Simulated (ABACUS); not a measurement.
TiAs:

```
Ti As
1.0
     3.58633    0.00000    0.00000
     0.00000    3.58633    0.00000
     0.00000    0.00000    2.80932
Ti As
1 1
Cartesian
  0.0000 0.0000 0.0000
  1.7932 1.7932 0.0000
```

The cell was built by a generator and needn't be a form met in nature.

Program: ABACUS 3.10.1. Alike in all runs: task single point; potentials or basis PseudoDojo NC SR 0.4.1 LDA standard, DZP LCAO (the cutoffs set its grid); no spin polarisation; cell as given; k mesh 4 × 4 × 4; cutoff (eV) 1361; smearing fermi-dirac 0.05 eV; the mesh is coarse, so values aren't converged.

Problem. Order these runs on this cell by their pressure, lowest first.
A. level LDA+U; U Ti d U = 2 eV; SCF threshold on the density 1e-06; max SCF steps 120; mixing share 0.2; symmetry key -1; threshold to restart the mixing 0.0005
B. level LDA+U; U Ti d U = 6 eV; SCF threshold on the density 1e-06; max SCF steps 120; mixing share 0.2; symmetry key -1; threshold to restart the mixing 0.0005
C. level LDA+U; U Ti d U = 4 eV; SCF threshold on the density 1e-06; max SCF steps 120; mixing share 0.2; symmetry key -1; threshold to restart the mixing 0.0005
D. level LDA; SCF threshold on the density 1e-07; max SCF steps 100; mixing share 0.7; symmetry key 1
E. level LDA+U; U Ti d U = 8 eV; SCF threshold on the density 1e-06; max SCF steps 120; mixing share 0.2; symmetry key -1; threshold to restart the mixing 0.0005

Solution. D (-0.6 GPa), A (1.8 GPa), C (5.1 GPa), B (7.2 GPa), E (11.4 GPa).

Caveats: all runs use coarse meshes; the atomic orbitals were generated for these runs and aren't a published set; the basis of atomic orbitals isn't converged, which shifts pressures, moduli and gaps; U without spin polarisation on a metal has little footing (some runs); the U is typed as a test and isn't derived for this compound (some runs).

Run times: 5 timed runs behind this (inputs of 2 atoms) needed 3.4 to 11 s of wall time each (median 6.9 s), on 4 MPI ranks of Intel Xeon 6975P-C (Granite Rapids). Launch command: `OMP_NUM_THREADS=1 mpirun -np 4 abacus > log`. The hosts were shared with other jobs.
